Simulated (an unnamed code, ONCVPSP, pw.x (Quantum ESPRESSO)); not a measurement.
osmium: does the ONCV potential hold in the solid?

| Quantity | Value |
| --- | --- |
| Element | Os (Z = 76) |
| Generator | ONCVPSP 4.0.1.1 (patched build) |
| Type | optimised norm-conserving Vanderbilt (ONCV) |
| Functional | PBE |
| Relativity | scalar-relativistic |
| Frozen core | [Kr] 4d10 4f14 |
| Valence charge | 16 |
| Reference configuration | 5s2 5p6 5d6 6s2 |
| Partial waves | 5s+6s: rc 1.55 bohr, ncon 4, nbas 8, qcut 7.1 1/bohr, 2 projectors; 5p: rc 1.50 bohr, ncon 4, nbas 7, qcut 8.6 1/bohr, 2 projectors, debl 1.3 Ha; 5d: rc 1.90 bohr, ncon 4, nbas 8, qcut 9.5 1/bohr, 2 projectors, debl 2.4 Ha |
| Local potential | polynomial inside 1.30 bohr (lpopt 5, dvloc0 0 Ha) |
| Core correction | Teter function, fcfact 4.25, rcfact 1.55 |

In the p channel the program set the typed energies aside and used -1.868, 0.250 Ha.

Atomic tests: cutoffs needed: 28 Ha and 33 Ha (the cutoffs (Ha) at which the residual kinetic energy of the hardest occupied pseudo-wave falls to 1 and 0.1 mHa per electron); ghost test: no bound ghost flagged; GHOST(+) flagged for s at 199.8 eV; largest excitation error: -26 meV (all-electron minus pseudo) for 5s2 5p6 5d5 6s0, out of 4 test configurations.

Crystal test: bcc Os in pw.x 7.5, no spin, 15³ k-points, Fermi–Dirac smearing 0.01 Ry, cutoffs 75/300 Ry. The reference is all-electron LAPW (unnamed code) with the same functional, mesh and smearing; V0 and B0 come from Birch–Murnaghan fits to the pressures at five volumes. Errors are pseudo minus all-electron; Δ is the rms difference of the E(V) curves that follow from these fits, minima aligned, over ±6 % about the mean V0. Mesh and smearing are coarse, so the numbers serve the comparison and aren't converged zero-temperature values; the lattice is a test structure that the element need not adopt.

All-electron: a0 = 3.093 Å (V0 = 14.79 Å³/atom), B0 = 347.4 GPa.

How far does the potential miss the all-electron equation of state?

mean pressure error (GPa): -4.04; a0 (Å): 3.081; a0 error (%): -0.39; B0 error (%): +0.8; Δ (meV/atom): 13.2.

| V (Å³/atom) | P all-electron (GPa) | P pseudo (GPa) |
| --- | --- | --- |
| 14.054 | 20.14 | 15.21 |
| 14.424 | 9.33 | 4.91 |
| 14.794 | -0.02 | -4.01 |
| 15.164 | -8.10 | -11.71 |
| 15.534 | -15.08 | -18.34 |

At the middle volume, how do free energy and pressure move when the wave cutoff is lowered (ecutrho kept at four times it)?

```csv
cutoff (Ry),shift of F (meV/atom),shift of P (GPa)
34,+3478.4,-90.80
45,+872.7,-40.43
60,+59.0,-5.61
```

The run at the middle volume (120 k-points, 7 iterations) took about 40 s on one core of a shared host (Neoverse-N1, 64 threads, 124 GiB, load 54).
